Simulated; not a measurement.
**Reading a calculation: LuP in the rocksalt structure**

Level of theory: DFT, r²SCAN, scalar-relativistic, no spin polarisation; plane waves to 500 eV with PAW datasets, 10×10×10 k-mesh, Gaussian smearing of 0.05 eV. The datasets are the program's generated set soft_2.

The cell was built from a prototype; rock salt is the usual structure of such lanthanide and actinide compounds.

The relaxed structure (symmetry read at 0.01 Å). Symmetry: Fm-3m, No. 225, cubic system. Conventional cell: a = 5.520 Å, b = 5.520 Å, c = 5.520 Å, α = 90.00°, β = 90.00°, γ = 90.00°. Around Lu (site symmetry m-3m) lie 6 P at 2.76 Å. P (site symmetry m-3m) is surrounded by 6 Lu at 2.76 Å. (Neighbours are counted to 15 % beyond the shortest distance.)

Results at this level of theory:

| Item | Value |
| --- | --- |
| Volume | 21.02 Å³/atom |
| Band gap | zero (metallic) |
| Density of states at the Fermi level | 0.08 states/(eV·atom) (so small a value isn't resolved on this mesh) |
| Bader charges | Lu 1.81; P -1.81 e |
| f electrons (orthogonalised atomic orbitals) | Lu 13.99 |
| Formation energy from the elements (0 K, uncorrected) | -1.81 eV/atom |
| Bulk modulus (Birch–Murnaghan) | 95 GPa |
| Pressure derivative B0′ | 3.8 |

Problem. Should it be a metal or an insulator?

Solution. Formal charges Lu³⁺, P³⁻ balance and leave closed shells on every ion, yet the run finds no gap: the anions' valence bands overlap the cations' empty bands by 0.9 eV on the mesh. A better functional would shrink the overlap, but with one this large it would likely leave a semimetal or metal.

Problem. How ionic is it?

Solution. Bader charges against formal ones: Lu +1.81 (+3), P −1.81 (−3). The cations give up 60 % of the formal charge; Bader charges stay under formal ones because the anions' density reaches into the cations' basins, the more so the higher the formal charge and the softer the anion.

Problem. How stiff is it, in energy terms?

Solution. B0·V0 = 94.9 GPa × 21.02 Å³ = 12.45 eV/atom sets the scale: near the minimum ΔE ≈ ½ B0 V0 x², with x = V/V0 − 1, and a pressure of 0.9 GPa squeezes the volume by about 1 %. At the ends of the curve: x = −4.0 % predicts 9.9 meV/atom and the run gives 10.6; x = +7.0 % predicts 30.6 meV/atom and the run gives 27.4. The lopsidedness is anharmonic: atoms resist being pushed together more than being pulled apart.

Scalar-relativistic only: spin–orbit splittings of the heavy atoms' levels are missing.

Time and hardware: 6 of the runs behind this (r2SCAN single point; inputs of 2 atoms) needed 2.5 to 13 s of wall time each (median 2.9 s), on 2 threads of Arm Neoverse V2. Launch command: `dft run input.yaml --threads 2 --pin off --max-ram 2662MiB --backend cpu --events-out ev --progress --plain --runs-dir out`. The hosts were shared with other jobs. The program was a development build.
